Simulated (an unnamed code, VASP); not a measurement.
**Two plane-wave programs on AlP3**

```
Al P
1.0
     2.97400    1.71704    4.66224
    -2.97400    1.71704    4.66224
     0.00000   -3.43407    4.66224
Al P
2 6
Cartesian
  0.0000 0.0000 4.6869
  0.0000 0.0000 9.2998
  -1.0225 -1.6308 6.3446
  1.9236 -0.0702 6.3446
  -0.9010 1.7009 6.3446
  1.0225 1.6308 7.6421
  -1.9236 0.0702 7.6421
  0.9010 -1.7009 7.6421
```

Alike in both runs: functional PBE; k mesh 9 × 9 × 9; occupations gaussian, width 0.1 eV; no spin polarisation.

The unnamed code relaxed the structure, and its values are those at the end. VASP's run is a single point on that final structure, the one shown.

|  | VASP | unnamed code |
| --- | --- | --- |
| version | VASP 6.6.1 | unnamed code |
| potentials or method | VASP PAW PBE potentials, release 64 (Al, P) | scalar-relativistic, plane waves, PAW |
| plane-wave cutoff (eV) | 520 | 420 |
| valence electrons in the cell | 36 | 36 |

```tsv
	VASP	unnamed code	unnamed code less VASP
gap on the k mesh at the Fermi level (eV)	none	none	-
pressure (GPa)	-0.2	0.0	+0.16
rms of the force components (eV/Å)	0.014	0.001	-0.0129
```

A gap of «none» marks a metal or a gap that the smearing closes.
